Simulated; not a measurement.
The calculation used DFT PBE, scalar-relativistic, plane waves, PAW. Settings: cutoff 420 eV, Γ-centred meshes spaced at most about 0.3 Å⁻¹, and about 0.25 Å⁻¹ or finer for metals (2π included), Gaussian smearing. No spin polarisation.

Temperature and zero-point effects are left out.

Two forms of SnS₄ were relaxed alike.

A.

Space group P6/mmm (No. 191). a = 5.465 Å, b = 5.465 Å, c = 5.029 Å, α = 90.00°, β = 90.00°, γ = 120.00°
```json
{"atom": "Sn", "site": "1b", "symmetry": "6/mmm", "x": "0.0000", "y": "0.0000", "z": "0.5000"}
{"atom": "S", "site": "3g", "symmetry": "mmm", "x": "0.5000", "y": "0.0000", "z": "0.5000"}
{"atom": "S", "site": "1a", "symmetry": "6/mmm", "x": "0.0000", "y": "0.0000", "z": "0.0000"}
```

B.

Space group Im-3m (No. 229). a = 6.146 Å, b = 6.146 Å, c = 6.146 Å, α = 90.00°, β = 90.00°, γ = 90.00°
| atom | site | symmetry | x | y | z |
| --- | --- | --- | --- | --- | --- |
| Sn | 2a | m-3m | 0.0000 | 0.0000 | 0.0000 |
| S | 8c | .-3m | 0.2500 | 0.2500 | 0.2500 |

Question: Which is lower in energy, and by how much?

Answer: A is lower, by 46 meV/atom. A has space group P6/mmm (No. 191), 26.0 Å³/atom and no gap on its mesh; B has space group Im-3m (No. 229), 23.2 Å³/atom and no gap. Counting S atoms around Sn (those within 1.25 times the shortest such distance or 1.15 times the sum of covalent radii, 1.27 where that leaves under three), A and B both have Sn 8. The lower one is the more open, so pressure narrows the difference. Even the lower one lies +0.65 eV/atom against the reference forms of the elements (uncorrected), so neither is stable at this level. Both come from invented guesses. The lowest form computed isn't among them: it has space group R-3m (No. 166), 26.7 Å³/atom and lies 0.62 eV/atom below the best shown.

Cells relaxed within their symmetry can be saddle points. Some structure types and database cells were kept out of the candidates from the start, so a known form may be missing.
